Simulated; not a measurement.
Theory: DFT PBE, scalar-relativistic, plane waves, PAW. All cells share a 420 eV cutoff and Γ-centred k meshes spaced about 0.3 Å⁻¹ or finer (0.25 for metals, 2π included). No spin polarisation.

This relaxed Zr4GeIr2 cell comes from a structure search over trial cells.

```xyz
7
Lattice="4.4653 0.0000 0.0000 0.0000 4.4653 0.0000 0.0000 0.0000 7.1041" Properties=species:S:1:pos:R:3 pbc="T T T"
Zr    0.0000    2.2326    1.8763
Zr    2.2326    0.0000    5.2278
Zr    0.0000    2.2326    5.2278
Zr    2.2326    0.0000    1.8763
Ge    2.2326    2.2326    0.0000
Ir    0.0000    0.0000    0.0000
Ir    2.2326    2.2326    3.5521
```

Wave vectors count in units of this cell's reciprocal vectors.

Q: Is it a true minimum?

A: No. The phonons on a 2×2×1 q mesh of the computed 7-atom cell go imaginary, to 46i cm⁻¹ at q = (0.00, -0.50, 0.00). (Phonon run: 8×8×6 k mesh, Gaussian smearing of 0.10 eV.) With atoms moved at random and symmetry off, it falls by 107 meV/atom into Pm (No. 6). Conventional cell: a = 5.357 Å, b = 3.925 Å, c = 7.432 Å, β = 110.8°. Zr on its first site has 1 Ge at 2.73 Å, 3 Ir at 2.75–2.77 Å, 1 Ge at 2.93 Å and 10 Zr at 3.37–3.92 Å; Zr on its second site has 3 Ir at 2.72–2.75 Å, 2 Ge at 2.81 Å, 1 Ir at 2.99 Å and 7 Zr at 3.38–3.50 Å; Ge is surrounded by 2 Ir at 2.64 Å and 7 Zr at 2.73–2.97 Å; Ir on its first site has 2 Ge at 2.64 Å, 5 Zr at 2.71–2.75 Å and 2 Zr at 2.99–3.00 Å; 3 more sites not described.

```xyz
7
Lattice="5.3572 0.0000 0.0000 0.0000 3.9248 0.0000 -2.6424 0.0000 6.9465" Properties=species:S:1:pos:R:3 pbc="T T T"
Zr    4.8632    1.9624    1.1896
Zr    0.8283    0.0000    5.5910
Zr    3.4348    1.9624    4.7064
Zr    2.0129    0.0000    2.3050
Ge    2.2902    1.9624    0.2784
Ir   -1.9955    0.0000    6.5798
Ir    0.7467    1.9624    3.6626
```

These runs have no spin–orbit coupling, which can matter for Ir. Phonons of metals hang on the k mesh and the smearing.

Wall-clock times, where recorded: PBE cell relaxation (2 runs, 7 atoms), 2.5 to 6.4 min each on one thread; PBE phonon run, 18 min on 3 threads. They ran on Intel Xeon at 2.7 GHz. Launch command of the longest: `dft run input.yaml --threads 3 --pin off --max-ram 7680MiB --backend cpu --events-out ev --progress --plain --runs-dir out`. This isn't a like-for-like benchmark. The hosts were shared, and the program was a development build.
